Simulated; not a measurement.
Single point with PBE, no spin polarisation. Cutoff 420 eV, PAW datasets, 7×7×7 Γ-centred k mesh, fermi-dirac filling (width 0.1 eV).

Computed maps in the lattice plane spanned by a (left to right, 5.00 Å, 15 points from zero) and b (bottom to top, 5.00 Å, 15 points from zero), 90° apart, at height 0.000 along c. The fields are smooth PAW ones with compensation charges, not the true ones near nuclei.

Valence density. Digits on a logarithmic scale: 0 up to 0.03 e/Å³, each further digit a factor of 1.6, 9 from 1.3 e/Å³ up:
```
223368999986332
333357899875333
433345777754333
665434455443456
887543333334578
998743333334789
999753333335799
999753333335799
998743333334789
887543333334578
665434455443456
433345777754333
333357899875333
223368999986332
223468999986432
```

**Question.** The cell is La$_{2}$Sb. Which atoms lie within 0.2 Å of this plane, and where (fractions of a and b)?

**Answer.** La at (0.50, 0.00), La at (0.00, 0.50). The whole cell:
```yaml
crystal:
  lattice:
    - [0.00000, 5.00011, 0.00000]
    - [5.00011, 0.00000, 0.00000]
    - [2.50006, 2.50006, -8.69921]
  atoms:
    - { symbol: La, position: [0.50000, 0.00000, 0.00000] }
    - { symbol: La, position: [0.00000, 0.50000, 0.00000] }
    - { symbol: La, position: [0.32825, 0.32825, 0.34350] }
    - { symbol: La, position: [0.67175, 0.67175, 0.65650] }
    - { symbol: Sb, position: [0.13666, 0.13666, 0.72668] }
    - { symbol: Sb, position: [0.86334, 0.86334, 0.27332] }
```

Origin: a known structure type with other elements, at an estimated volume, so it need not be a known compound. Caveats: many states at the Fermi level without spin polarisation, so a magnetic state may lie lower; f levels without a U or exact exchange are poorly placed.

Timing: the run behind this (6 atoms in its input) took 58 s of wall time on one thread (processor not recorded). The program was a development build.
